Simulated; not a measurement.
# What a trial cell of NiGe₃ relaxes into

Level of theory: DFT PBE, scalar-relativistic, plane waves, PAW. Cutoff 420 eV, Γ-centred k mesh, Gaussian smearing, no spin polarisation in the final step.

NiGe₃ was placed on the Na3As structure type (P6_3/mmc, No. 194), with Ni in place of As, Ge in place of Na, at a guessed volume.

```
CELL_PARAMETERS angstrom
4.58353 0.00000 0.00000
-2.29177 3.96945 0.00000
0.00000 0.00000 8.00754
ATOMIC_POSITIONS crystal
Ni 0.33333 0.66667 0.25000
Ni 0.66667 0.33333 0.75000
Ge 0.00000 0.00000 0.25000
Ge 0.00000 0.00000 0.75000
Ge 0.33333 0.66667 0.58330
Ge 0.66667 0.33333 0.08330
Ge 0.33333 0.66667 0.91670
Ge 0.66667 0.33333 0.41670
```

Cell and atoms relax at zero pressure; the relaxation can't lower the symmetry of the start. After a coarse first stage the cell is made exact in the group found at 0.06 Å.

The zero of energy is the elements' standard structures at the same level; no fitted shifts are applied.

(1) Describe the relaxed structure.

(2) What are its volume, energy, density and gap?

Results:

(1) It keeps P6_3/mmc (No. 194). The result has the Na3As structure. Conventional cell: a = 4.455 Å, c = 7.839 Å. Around Ni lie 5 Ge at 2.52–2.57 Å and 6 Ge at 2.93 Å; Ge on Wyckoff site b (2 atoms of the primitive cell) is coordinated by 3 Ni at 2.57 Å and 6 Ge at 2.93 Å; around Ge on Wyckoff site f (4 atoms of the primitive cell) lie 1 Ni at 2.52 Å, 7 Ge at 2.80–2.93 Å and 3 Ni at 2.93 Å.

```cif
data_structure
_symmetry_space_group_name_H-M 'P6_3/mmc'
_symmetry_Int_Tables_number 194
_cell_length_a 4.4554
_cell_length_b 4.4554
_cell_length_c 7.8394
_cell_angle_alpha 90.000
_cell_angle_beta 90.000
_cell_angle_gamma 120.000
_cell_volume 134.77
loop_
_atom_site_label
_atom_site_type_symbol
_atom_site_symmetry_multiplicity
_atom_site_Wyckoff_symbol
_atom_site_fract_x
_atom_site_fract_y
_atom_site_fract_z
_atom_site_occupancy
Ni1 Ni 2 c 0.33333 0.66667 0.25000 1
Ge1 Ge 2 b 0.00000 0.00000 0.25000 1
Ge2 Ge 4 f 0.33333 0.66667 0.57172 1
```

(2) The volume per atom is 16.85 Å³, the density is 6.82 g/cm³ and the energy over the elements is 0.16 eV/atom. The gap on the 12×12×6 mesh is 0 eV (a metal).

The final run used a 12×12×6 mesh on its 8-atom cell and 0.10 eV smearing. The k mesh leaves about 4 meV/atom of noise in metals. A structure relaxed within its symmetry needn't be a true minimum.

Cost: 5 timed runs behind this took 1.4 s to 5.5 min of wall time each (median 59 s), on one thread (processor not recorded). For example: PBE single point, 59 s; PBE cell relaxation (2 runs), 83 s to 5.5 min each. Launch command of the longest: `dft run input.yaml --threads 1 --pin off --max-ram 2560MiB --backend cpu --events-out ev --progress --plain --runs-dir out`. This isn't a like-for-like benchmark. The program was a development build.
